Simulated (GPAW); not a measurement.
# CrN (Pm-3m) in GPAW: single point with PBE

Aim: the single point of CrN with PBE.

Everything below comes from runs of GPAW 26.7.0. Logs are shortened: lines on timing, memory, paths and dates and some standing lists are left out, and cuts for length are marked. The log counts tension as positive stress, the text compression.

## Step 1: The crystal as given

It takes space group Pm-3m (No. 221, cubic). Conventional cell: a = 2.509 Å, b = 2.509 Å, c = 2.509 Å, α = 90.00°, β = 90.00°, γ = 90.00°. Cr (site symmetry m-3m) is surrounded by 8 N at 2.17 Å. Around N (site symmetry m-3m) lie 8 Cr at 2.17 Å.

The cell was built by a generator and needn't be a form met in nature.

## Step 2: Single point, PBE, collinear spin, ferromagnetic start

Input file CrN.cif:

```cif
data_CrN
_cell_length_a 2.50869000
_cell_length_b 2.50869000
_cell_length_c 2.50869000
_cell_angle_alpha 90.00000000
_cell_angle_beta 90.00000000
_cell_angle_gamma 90.00000000
_space_group_name_H-M_alt 'P1'
_space_group_name_Hall 'P 1'
_space_group_IT_number 1
loop_
_space_group_symop_operation_xyz
'x,y,z'
loop_
_atom_site_label
_atom_site_type_symbol
_atom_site_symmetry_multiplicity
_atom_site_Wyckoff_symbol
_atom_site_fract_x
_atom_site_fract_y
_atom_site_fract_z
_atom_site_occupancy
Cr1 Cr 1 a 0.5000000000 0.5000000000 0.5000000000 1
N1 N 1 a 0.0000000000 0.0000000000 0.0000000000 1
```

Potentials or basis: GPAW PAW data sets (gpaw-data 1.2.1), pw.

Run with:

```sh
$ OMP_NUM_THREADS=1 gpaw run CrN.cif -p 'mode=PW(800),xc=PBE,kpts={size:(11,11,11),gamma:True},occupations={name:fermi-dirac,width:0.05},nbands=15,convergence={density:1e-05,energy:1e-05},maxiter=150,txt=gpaw.txt' --properties efsMm -w gs.gpw --modify 'atoms.set_initial_magnetic_moments([3.0, 0.0])'
```

Standard output:

```text
__  _  _
 | _ |_)|_||  |
 |__||  | ||/\| - 26.7.0

Input parameters:
  mode=PW(ecut=800.0),
  convergence={'density': 1e-05, 'energy': 1e-05},
  kpts=MonkhorstPack(size=[11, 11, 11], gamma=True),
  maxiter=150,
  nbands=15,
  occupations=Occupations(name='fermi-dirac', width=0.05),
  xc=XC(name='PBE')

Diagonalizing LCAO Hamiltonian
Converting LCAO to pw mode
   .-----.
  /|     |
 * |     |
 | .-Cr--.
 |/     /
 N-----*

Atoms  # Å, Bohr magnetons
|   | symbol |        x |        y |        z |    initial magnetic moments |
|---|--------|----------|----------|----------|-----------------------------|
| 0 |     Cr | 1.254345 | 1.254345 | 1.254345 | ( 0.0000,  0.0000,  3.0000) |
| 1 |      N | 0.000000 | 0.000000 | 0.000000 | ( 0.0000,  0.0000,  0.0000) |

Unit cell  # Å
| periodic |        x |        y |        z |  lengths |    angles |
|----------|----------|----------|----------|----------|-----------|
|      yes | 2.508690 | 0.000000 | 0.000000 | 2.508690 | 90.000000 |
|      yes | 0.000000 | 2.508690 | 0.000000 | 2.508690 | 90.000000 |
|      yes | 0.000000 | 0.000000 | 2.508690 | 2.508690 | 90.000000 |

Number of symmetries: 48
Symmetry operations  # r_c * U_cc + t_c -> r_c
|    | kind |            matrix            |
|----|------|------------------------------|
|  0 |  E   |  1, 0, 0,  0, 1, 0,  0, 0, 1 |
|  1 |  σ   |  1, 0, 0,  0, 1, 0,  0, 0,-1 |
|  2 |  σ   |  1, 0, 0,  0, 0, 1,  0, 1, 0 |
|  3 |  C4  |  1, 0, 0,  0, 0, 1,  0,-1, 0 |
|  4 |  C4  |  1, 0, 0,  0, 0,-1,  0, 1, 0 |
|  5 |  σ   |  1, 0, 0,  0, 0,-1,  0,-1, 0 |
|  6 |  σ   |  1, 0, 0,  0,-1, 0,  0, 0, 1 |
|  7 |  C2  |  1, 0, 0,  0,-1, 0,  0, 0,-1 |
|  8 |  σ   |  0, 1, 0,  1, 0, 0,  0, 0, 1 |
|  9 |  C2  |  0, 1, 0,  1, 0, 0,  0, 0,-1 |
| 10 |  C3  |  0, 1, 0,  0, 0, 1,  1, 0, 0 |
| 11 |  S6  |  0, 1, 0,  0, 0, 1, -1, 0, 0 |
| 12 |  S6  |  0, 1, 0,  0, 0,-1,  1, 0, 0 |
| 13 |  C3  |  0, 1, 0,  0, 0,-1, -1, 0, 0 |
| 14 |  C4  |  0, 1, 0, -1, 0, 0,  0, 0, 1 |
| 15 |  S4  |  0, 1, 0, -1, 0, 0,  0, 0,-1 |
| 16 |  C3  |  0, 0, 1,  1, 0, 0,  0, 1, 0 |
| 17 |  S6  |  0, 0, 1,  1, 0, 0,  0,-1, 0 |
| 18 |  σ   |  0, 0, 1,  0, 1, 0,  1, 0, 0 |
| 19 |  C4  |  0, 0, 1,  0, 1, 0, -1, 0, 0 |
| 20 |  C2  |  0, 0, 1,  0,-1, 0,  1, 0, 0 |
| 21 |  S4  |  0, 0, 1,  0,-1, 0, -1, 0, 0 |
| 22 |  S6  |  0, 0, 1, -1, 0, 0,  0, 1, 0 |
| 23 |  C3  |  0, 0, 1, -1, 0, 0,  0,-1, 0 |
| 24 |  S6  |  0, 0,-1,  1, 0, 0,  0, 1, 0 |
| 25 |  C3  |  0, 0,-1,  1, 0, 0,  0,-1, 0 |
| 26 |  C4  |  0, 0,-1,  0, 1, 0,  1, 0, 0 |
| 27 |  σ   |  0, 0,-1,  0, 1, 0, -1, 0, 0 |
| 28 |  S4  |  0, 0,-1,  0,-1, 0,  1, 0, 0 |
| 29 |  C2  |  0, 0,-1,  0,-1, 0, -1, 0, 0 |
| 30 |  C3  |  0, 0,-1, -1, 0, 0,  0, 1, 0 |
| 31 |  S6  |  0, 0,-1, -1, 0, 0,  0,-1, 0 |
| 32 |  C4  |  0,-1, 0,  1, 0, 0,  0, 0, 1 |
| 33 |  S4  |  0,-1, 0,  1, 0, 0,  0, 0,-1 |
| 34 |  S6  |  0,-1, 0,  0, 0, 1,  1, 0, 0 |
| 35 |  C3  |  0,-1, 0,  0, 0, 1, -1, 0, 0 |
| 36 |  C3  |  0,-1, 0,  0, 0,-1,  1, 0, 0 |
| 37 |  S6  |  0,-1, 0,  0, 0,-1, -1, 0, 0 |
| 38 |  σ   |  0,-1, 0, -1, 0, 0,  0, 0, 1 |
| 39 |  C2  |  0,-1, 0, -1, 0, 0,  0, 0,-1 |
| 40 |  σ   | -1, 0, 0,  0, 1, 0,  0, 0, 1 |
| 41 |  C2  | -1, 0, 0,  0, 1, 0,  0, 0,-1 |
| 42 |  C2  | -1, 0, 0,  0, 0, 1,  0, 1, 0 |
| 43 |  S4  | -1, 0, 0,  0, 0, 1,  0,-1, 0 |
| 44 |  S4  | -1, 0, 0,  0, 0,-1,  0, 1, 0 |
| 45 |  C2  | -1, 0, 0,  0, 0,-1,  0,-1, 0 |
| 46 |  C2  | -1, 0, 0,  0,-1, 0,  0, 0, 1 |
| 47 |  i   | -1, 0, 0,  0,-1, 0,  0, 0,-1 |

BZ-sampling:
  Number of BZ points: 1331
  Number of IBZ points: 56

  Monkhorst-Pack size: [11, 11, 11]
  Monkhorst-Pack shift: [0, 0, 0]

K-points  # in reciprocal-cell coordinates
|     |                                coordinates |     weight |
|-----|--------------------------------------------|------------|
|   0 | (  0.00000000,   0.00000000,   0.00000000) | 0.00075131 |
|   1 | (  0.09090909,   0.00000000,   0.00000000) | 0.00450789 |
|   2 | (  0.09090909,   0.09090909,   0.00000000) | 0.00901578 |
|   3 | (  0.09090909,   0.09090909,   0.09090909) | 0.00601052 |
|   4 | (  0.18181818,   0.00000000,   0.00000000) | 0.00450789 |
|   5 | (  0.18181818,   0.09090909,   0.00000000) | 0.01803156 |
|   6 | (  0.18181818,   0.09090909,   0.09090909) | 0.01803156 |
|   7 | (  0.18181818,   0.18181818,   0.00000000) | 0.00901578 |
|   8 | (  0.18181818,   0.18181818,   0.09090909) | 0.01803156 |
|   9 | (  0.18181818,   0.18181818,   0.18181818) | 0.00601052 |
| ... |                                            |            |
|  55 | (  0.45454545,   0.45454545,   0.45454545) | 0.00601052 |

Plane wave coefficients: 831
Cutoff: 800.0 eV

Spin-components: 2 (collinear spins)
Bands:           15
Projectors:      11
Spin-degeneracy: 1
Datatype:        complex128

Parallelization:
  kpt:    1
  domain: 1
  band:   1

Density:
  Valence electrons: 11.0
  Components: 2
  Grid points: [18 18 18]
  Charge: 0.0  # |e|

Potential:
  Grid points: [18 18 18]

species:
  Cr:
    name:    Chromium
    Z:       24.0
    valence: 6
    core:    18
    charge:  0.0  # [|e|]
    compensation charges:
      type: gauss
      rc: 0.35  # [Å]
      lmax: 2
    cutoffs:
      filter: 2.14  # [Å]
      core: 3.04  # [Å]
    projectors
    | kind |    occ | energy [eV] | rcut [Å] |
    |------|--------|-------------|----------|
    |   4s |  1.000 |      -4.007 |    1.164 |
    |   4p |  0.000 |      -0.989 |    1.217 |
    |   3d |  5.000 |      -2.913 |    1.111 |
    |    s |        |      23.205 |    1.164 |
    |    p |        |      26.223 |    1.217 |
    |    d |        |      24.299 |    1.111 |

    Using partial waves for Cr as LCAO basis

  N:
    name:    Nitrogen
    Z:       7.0
    valence: 5
    core:    2
    charge:  0.0  # [|e|]
    compensation charges:
      type: gauss
      rc: 0.18  # [Å]
      lmax: 2
    cutoffs:
      filter: 1.11  # [Å]
      core: 0.96  # [Å]
    projectors
    | kind |    occ | energy [eV] | rcut [Å] |
    |------|--------|-------------|----------|
    |   2s |  2.000 |     -18.583 |    0.603 |
    |   2p |  3.000 |      -7.089 |    0.529 |
    |    s |        |       8.629 |    0.603 |
    |    p |        |      20.123 |    0.529 |
    |    d |        |       0.000 |    0.577 |

    Using partial waves for N as LCAO basis

Reference energy: -30064.098954  # eV

eigensolver:
  PPCG
  Converge bands: occupied
  niter=2

density mixing:
  MSR1-Mixer
  Pratt-step length: 0.05
  Maximum mixing coefficient: 0.75
  Old densities: 10
  SVD Regularization: 0.005
  Good broyden scale: 1.0
  Trust region scale: 1.0
  Backstep threshold: 4.0
  History deletion threshold: 6.0
  Fourier metric: weight=20.0, sigma=0.015

occupation numbers:
  Fermi-Dirac:
    width: 0.0500  # eV

poisson solver:
  ecut: 6400.0  # eV

xc functional:
  name: PBE with 2 nearest neighbor stencil

convergence criteria:
- Maximum integral of absolute [dens]ity change: 1e-05 electrons / valence electron
- Maximum [total energy] change in last 3 cyles: 1e-05 eV / valence electron
- Maximum integral of absolute [eigenst]ate change: 4e-08 eV^2 / valence electron
maximum number of iterations: 150

SCF iterations
|iter     | |      energy | eigst |  dens |  magmom |
|---------|-|-------------|-------|-------|---------|
|iter:   1| |  -17.588237 | -0.02 |       |  +2.9877|
|iter:   2| |  -17.369249 | -1.96 | -0.58 |  +2.9069|
|iter:   3| |  -17.287358 | -1.81 | -0.63 |  +2.2925|
|iter:   4| |  -17.392760 | -2.64 | -0.93 |  +1.8415|
|iter:   5| |  -17.461753 | -2.40 | -1.09 |  +1.1546|
|iter:   6| |  -17.466501 | -3.70 | -1.81 |  +0.9244|
|iter:   7| |  -17.468803 | -3.88 | -1.95 |  +0.8851|
|iter:   8| |  -17.468942 | -5.03 | -2.48 |  +0.9043|
|iter:   9| |  -17.468997 | -5.38 | -2.95 |  +0.9068|
|iter:  10| |  -17.469001c| -6.53 | -3.55 |  +0.9056|
|iter:  11| |  -17.469002c| -7.01 | -3.92 |  +0.9052|
|iter:  12| |  -17.469002c| -8.13c| -4.79 |  +0.9051|
|iter:  13| |  -17.469002c| -8.56c| -5.29c|  +0.9050|

Converged in 13 steps
Energy contributions relative to reference atoms: (reference = -30064.098954)

Energy contributions:
  Kinetic:          -6.356258
  Coulomb:           1.469086
  Zero:              0.351504
  External:          0.000000
  Xc:              -12.927868
  Entropy:          -0.010933
  Spinorbit:         0.000000
  ----------------------------
  Free energy:     -17.474468
  Extrapolated:    -17.469002

dipole moment: (-6.242283, -6.242283, -6.242283)  # |e|*Ang

Total magnetic moment: (0.000000, 0.000000, 0.905044)

Local magnetic moments
|        x |        y |         z |
|----------|----------|-----------|
| 0.000000 | 0.000000 |  0.997971 |  # Cr   0
| 0.000000 | 0.000000 | -0.071781 |  # N    1

Fermi level: 13.154
Eigenvalues  # (at kpt = [0.000, 0.000, 0.000])
| band index |      eig [eV] | occ [0-1] |      eig [eV] | occ [0-1] |
|------------|---------------|-----------|---------------|-----------|
|          0 |        -5.044 |     1.000 |        -5.147 |     1.000 |
|          1 |         9.326 |     1.000 |         9.910 |     1.000 |
|          2 |         9.326 |     1.000 |         9.910 |     1.000 |
|          3 |        11.953 |     1.000 |        11.749 |     1.000 |
|          4 |        11.953 |     1.000 |        11.749 |     1.000 |
|          5 |        11.953 |     1.000 |        11.749 |     1.000 |
|          6 |        13.447 |     0.003 |        14.713 |     0.000 |
|          7 |        13.447 |     0.003 |        14.713 |     0.000 |
|          8 |        13.447 |     0.003 |        14.713 |     0.000 |
|          9 |        20.445 |     0.000 |        20.650 |     0.000 |
|         10 |        22.176 |     0.000 |        22.868 |     0.000 |
|         11 |        22.176 |     0.000 |        22.868 |     0.000 |
|         12 |        22.176 |     0.000 |        22.868 |     0.000 |
|         13 |        30.025 |     0.000 |        30.238 |     0.000 |
|         14 |        30.025 |     0.000 |        30.250 |     0.000 |

No gap
No difference between direct/indirect transitions

Forces  # eV/Ang
|       x |       y |       z |
|---------|---------|---------|
| 0.00000 | 0.00000 | 0.00000 |  # Cr   0
| 0.00000 | 0.00000 | 0.00000 |  # N    1

Stress tensor  # eV/Ang^3
|         x |         y |         z |
|-----------|-----------|-----------|
| -0.010025 |  0.000000 |  0.000000 |
|  0.000000 | -0.010025 |  0.000000 |
|  0.000000 |  0.000000 | -0.010025 |

# Writing to gs.gpw (mode='')
```

Run time: 31 s. Hardware: 1 thread of Arm Neoverse V2, shared host; peak memory 0.17 GiB.

Results:

* Free energy: -17.4745 eV
* Pressure: 1.6 GPa
* Band gap on the k mesh: none (metal or under the smearing width)
* Net moment: 0.91 μB per cell
* Site moments: Cr +1.00; N -0.07 μB

Caveat: a cell with one magnetic atom can't hold antiferromagnetic order, which such compounds often take.

## Step 3: For comparison

An earlier run on the cell as given: functional PBE; potentials or basis GPAW PAW data sets (gpaw-data 1.2.1); cutoff 800 eV; basis pw; k mesh 11 × 11 × 11; occupations fermi-dirac, width 0.05 eV; collinear spin, ferromagnetic start; starting moments [3.0, 0.0] μB.

- Pressure: 1.6 GPa
- Band gap on the k mesh: none (metal or under the smearing width)
- Net moment: 0.91 μB per cell
- Site moments: Cr +1.00; N -0.07 μB
